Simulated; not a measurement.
The elements of this relaxed trial crystal are hidden behind letters.

```
lattice vectors (Å)
  -1.9298    1.9298    8.7110
   1.9298   -1.9298    8.7110
   1.9298    1.9298   -8.7110
fractional positions
X 0.0000 0.0000 0.0000
Z 0.6562 0.6562 0.0000
Z 0.3438 0.3438 0.0000
Q 0.4386 0.9386 0.5000
Q 0.0614 0.5614 0.5000
Q 0.7500 0.2500 0.5000
```

Computed with DFT PBE, scalar-relativistic, plane waves, PAW. Cutoff 420 eV, Γ-centred 10×10×10 mesh (6-atom cell), Gaussian smearing of 0.02 eV, no spin polarisation.

```
Space group                                 : I-4m2 (No. 119)
Conventional cell                           : a = 3.860 Å, c = 17.422 Å
Volume per atom                             : 21.63 Å³
Density                                     : 4.22 g/cm³
Formation energy                            : −0.704 eV/atom
Gap on the 10×10×10 mesh of the 6-atom cell : 1.61 eV
```

Energies are uncorrected and count from the elements' standard states at the same level.

**Question.** X is an s-block element of period 2, Z is a d-block element of period 5 and Q is a p-block element of period 3. Which elements are they?

**Answer.** X = Be, Z = Cd, Q = S, so the formula is BeCd2S3. Density times volume gives a mean mass of 4.22 × 21.63/1.6605 = 55.0 u per atom, and this set has 55.0 u. Around Be lie 4 S at 2.21 Å; Cd is surrounded by 4 S at 2.53–2.54 Å; around S on a site of symmetry 2mm lie 2 Be at 2.21 Å and 2 Cd at 2.54 Å; 1 more site not described. Other sets within the hints have nearly the same mass, so mass alone doesn't settle it; this one was computed.

Kohn–Sham gaps at this level usually fall short of measured ones. Symmetry constrained the relaxation, so the result can be a saddle point. Another cell of the same search, in Cmc2_1, lies 64 meV/atom lower, so this cell isn't the stable form at this level.

Timing: 3 of the runs behind this (PBE cell relaxation; inputs of 6 to 12 atoms) took 21 s to 4.8 min of wall time each, on one thread of Intel Xeon at 2.7 GHz. Launch command: `dft run input.yaml --threads 1 --pin off --max-ram 2560MiB --backend cpu --events-out ev --progress --plain --runs-dir out`. The hosts were shared, so the times are rough. The program was a development build.
